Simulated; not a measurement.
Input deck for the program, then the block of the output on the nuclei.

The cell is a structure deposited in the COD, relaxed with PBE at fixed cell and then changed (z stretched by 1 %, ions relaxed).

```yaml
crystal:
  lattice:
    - [2.5750991265, 1.4867341739, 4.6679877]
    - [-2.5750991265, 1.4867341739, 4.6679877]
    - [0.0, -2.9734683477, 4.6679877]
  atoms:
    - { symbol: Li, position: [0.2776613609, 0.2776613609, 0.2776613609] }
    - { symbol: Li, position: [0.7776613609, 0.7776613609, 0.7776613609] }
    - { symbol: Nb, position: [-0.0043676508, -0.0043676508, -0.0043676508] }
    - { symbol: Nb, position: [0.4956323492, 0.4956323492, 0.4956323492] }
    - { symbol: O, position: [0.1025696935, 0.3585438109, 0.7148927856] }
    - { symbol: O, position: [0.7148927856, 0.1025696935, 0.3585438109] }
    - { symbol: O, position: [0.3585438109, 0.7148927856, 0.1025696935] }
    - { symbol: O, position: [0.2148927856, 0.8585438109, 0.6025696935] }
    - { symbol: O, position: [0.8585438109, 0.6025696935, 0.2148927856] }
    - { symbol: O, position: [0.6025696935, 0.2148927856, 0.8585438109] }
kpoints:
  mp_grid: { grid: [7, 7, 7] }
scf:
  occupations: { method: fermi_dirac, width: 0.02 }
hamiltonian:
  xc: pbe
  pseudopotentials: { kind: paw }
output:
  forces: true
  stress: true
  populations: true
  efg:
    quadrupole_moments_barn: { Li: -0.0401, Nb: -0.32, O: -0.02558 }
    contact_densities: true
  write_density: true
  write_potential: true
  elf: true
  volumetric_format: npy
relax:
  f_tol: 0.02
  max_steps: 60
```

```sh
dft run input.yaml --threads 4 --pin off --max-ram 8192MiB --backend cpu --events-out ev --progress --plain --runs-dir out
```

The run relaxes the ions first, and the block belongs to the relaxed positions.

Of the output, the block on the nuclei alone is shown; the set-up, the SCF iterations, energies, forces and stress are cut.

```
--- PAW observables at the nuclei: V_zz in 10²¹ V/m², potentials from the cell's mean, atoms counted from 1 ---
  atom   1  Li V_zz =    +0.053939   η = 0.0000   by run symmetry: allowed   C_q = -0.0523 MHz
            electrostatic potential = -172.129883 V   contact ρ = 94.420965 e/Å³
  atom   2  Li V_zz =    +0.053939   η = 0.0000   by run symmetry: allowed   C_q = -0.0523 MHz
            electrostatic potential = -172.129883 V   contact ρ = 94.420965 e/Å³
  atom   3  Nb V_zz =    +2.770592   η = 0.0000   by run symmetry: allowed   C_q = -21.4376 MHz
            electrostatic potential = -6132.887621 V   contact ρ = 540934.452561 e/Å³
  atom   4  Nb V_zz =    +2.770592   η = 0.0000   by run symmetry: allowed   C_q = -21.4376 MHz
            electrostatic potential = -6132.887621 V   contact ρ = 540934.452561 e/Å³
  atom   5  O  V_zz =    +2.004523   η = 0.9657   by run symmetry: allowed   C_q = -1.2398 MHz
            electrostatic potential = -624.053909 V   contact ρ = 2157.453296 e/Å³
  atom   6  O  V_zz =    +2.004523   η = 0.9657   by run symmetry: allowed   C_q = -1.2398 MHz
            electrostatic potential = -624.053909 V   contact ρ = 2157.453296 e/Å³
  atom   7  O  V_zz =    +2.004523   η = 0.9657   by run symmetry: allowed   C_q = -1.2398 MHz
            electrostatic potential = -624.053909 V   contact ρ = 2157.453296 e/Å³
  atom   8  O  V_zz =    +2.004523   η = 0.9657   by run symmetry: allowed   C_q = -1.2398 MHz
            electrostatic potential = -624.053909 V   contact ρ = 2157.453296 e/Å³
  atom   9  O  V_zz =    +2.004523   η = 0.9657   by run symmetry: allowed   C_q = -1.2398 MHz
            electrostatic potential = -624.053909 V   contact ρ = 2157.453296 e/Å³
  atom  10  O  V_zz =    +2.004523   η = 0.9657   by run symmetry: allowed   C_q = -1.2398 MHz
            electrostatic potential = -624.053909 V   contact ρ = 2157.453296 e/Å³
```

The relaxation (3 steps) took 21 s of wall time (72 s of CPU time) and 0.63 GiB at its peak, on 4 threads of Intel Xeon Platinum 8259CL CPU @ 2.50GHz (Skylake/Cascade Lake) (x86_64; 16 cores open to the job, memory cap 8.0 GiB, no GPU), a shared host with a load of 0.7 a core.

Without spin–orbit coupling (the program notes it for Nb) the gradients can shift by some per cent, and by up to a factor of two, as the program warns. With these PAW files V_zz is typically within 2 to 3 % of all-electron values, but misses above 10 % occur on Li.
